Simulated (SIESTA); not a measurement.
This SIESTA 5.4.2 run on PdBr2 needs a look.

PdBr2.fdf

```
SystemName                      PdBr2
SystemLabel                     PdBr2
NumberOfSpecies                 2
NumberOfAtoms                   3
%block ChemicalSpeciesLabel
  1  46 Pd
  2  35 Br
%endblock ChemicalSpeciesLabel

LatticeConstant                 1.0 Ang
%block LatticeVectors
     0.0000000000     3.3794332000     3.3794332000
     3.3794332000     0.0000000000     3.3794332000
     3.3794332000     3.3794332000     0.0000000000
%endblock LatticeVectors
AtomicCoordinatesFormat         Ang
%block AtomicCoordinatesAndAtomicSpecies
     0.0000000000     0.0000000000     0.0000000000  1
     1.6897166000     1.6897166000     1.6897166000  2
     5.0691498000     5.0691498000     5.0691498000  2
%endblock AtomicCoordinatesAndAtomicSpecies

%block kgrid.MonkhorstPack
    6   0   0  0.0
    0   6   0  0.0
    0   0   6  0.0
%endblock kgrid.MonkhorstPack
XC.Functional                   GGA
XC.Authors                      PBEsol
PAO.BasisSize                   DZP
PAO.EnergyShift                 0.002 Ry
Mesh.Cutoff                     800 Ry
Spin                            polarized
%block DM.InitSpin
    1   0.500
    2   0.000
    3   0.000
%endblock DM.InitSpin
Spin.Fix                        true
Spin.Total                      0.00
DFTU.ProjectorGenerationMethod  1
%block DFTU.Proj
  Pd 1
  n=4 2
  6.20 0.00
  0.0
%endblock DFTU.Proj
OccupationFunction              FD
MaxSCFIterations                60
SCF.MustConverge                false
SCF.Mixer.Method                Pulay
SCF.Mixer.Weight                0.1
SCF.Mixer.History               10
SCF.DM.Tolerance                5.0e-05
SCF.H.Tolerance                 1.0e-03 eV
WriteForces                     true
Charge.Mulliken                 end
Charge.Hirshfeld                end
Charge.Voronoi                  end
SaveRho                         true
SaveElectrostaticPotential      true
%block ProjectedDensityOfStates
  EF -15.0 5.0 0.2 301 eV
%endblock ProjectedDensityOfStates
%block PDOS.kgrid.MonkhorstPack
    9   0   0  0.0
    0   9   0  0.0
    0   0   9  0.0
%endblock PDOS.kgrid.MonkhorstPack
ElectronTemperature             0.05 eV
```

Potentials or basis: PseudoDojo 0.4 standard (PBEsol files), DZP (energy shift 0.002 Ry).

Command:

```console
$ siesta < PdBr2.fdf > PdBr2.out 2>&1
```

PdBr2.out:

```text
Version         : 5.4.2

                           ***********************
                           *  WELCOME TO SIESTA  *
                           ***********************

 NOTE: Siesta V5 introduces some new defaults for basis-set generation
 NOTE: which might lead to slightly different numerical results.
 NOTE: Please see the manual for full details and compatibility measures.

reinit: Reading from standard input
reinit: Dumping input in INPUT_TMP.17812
************************** Dump of input data file ****************************
SystemName                      PdBr2
SystemLabel                     PdBr2
NumberOfSpecies                 2
NumberOfAtoms                   3
%block ChemicalSpeciesLabel
  1  46 Pd
  2  35 Br
%endblock ChemicalSpeciesLabel
LatticeConstant                 1.0 Ang
%block LatticeVectors
     0.0000000000     3.3794332000     3.3794332000
     3.3794332000     0.0000000000     3.3794332000
     3.3794332000     3.3794332000     0.0000000000
%endblock LatticeVectors
AtomicCoordinatesFormat         Ang
%block AtomicCoordinatesAndAtomicSpecies
[... 929 lines left out ...]

[... 2 lines left out ...]
Species: Pd
Atom  Qatom  Qorb
               4s      5s      5s      4py     4pz     4px     5py     5pz
               5px     4dxy    4dyz    4dz2    4dxz    4dx2-y2 4dxy    4dyz
               4dz2    4dxz    4dx2-y2
   1  9.159   0.998   0.194  -0.004   0.999   0.999   0.999   0.098   0.098
              0.098   0.844   0.844   0.884   0.844   0.884   0.057   0.057

              0.105   0.057   0.105

Species: Br
Atom  Qatom  Qorb
               4s      4s      4py     4pz     4px     4py     4pz     4px
               4Pdxy   4Pdyz   4Pdz2   4Pdxz   4Pdx2-y2
   2  3.420   0.932   0.030   0.785   0.785   0.785   0.021   0.021   0.021
              0.007   0.007   0.010   0.007   0.010
   3  3.420   0.932   0.030   0.785   0.785   0.785   0.021   0.021   0.021
              0.007   0.007   0.010   0.007   0.010

mulliken: Qtot =       16.000

Mulliken Atomic Populations:
Atom #   charge [q] valence [e]      Sz [e]  Species
     1    -0.317670   18.317670   -0.000373  Pd
     2     0.158835    6.841165    0.000186  Br
     3     0.158835    6.841165    0.000186  Br
 Total    -0.000000                0.000000

Hirshfeld Atomic Populations:
Atom #   charge [q] valence [e]      Sz [e]  Species
     1    -0.222711   18.222711   -0.000344  Pd
     2     0.111356    6.888644    0.000172  Br
     3     0.111356    6.888644    0.000172  Br
 Total    -0.000000                0.000000

Voronoi Atomic Populations:
Atom #   charge [q] valence [e]      Sz [e]  Species
     1    -0.199756   18.199756   -0.000361  Pd
     2     0.099878    6.900122    0.000180  Br
     3     0.099878    6.900122    0.000180  Br
 Total    -0.000000                0.000000

Job completed
```

Problem. Diagnose the run.

Solution. The calculation finished and met its thresholds. The input holds a flaw that was put in on purpose: misspelt key, which is passed over, so that the default holds (ElectronTemperature = 0.05 eV; ElectronicTemperature = left out). The program doesn't stop on it, so the numbers can't be trusted though the run ends normally.

The SIESTA run behind this (3 atoms in its input) took 3.7 min of wall time on one thread of Arm Neoverse V1. The host was shared, so the time is rough.
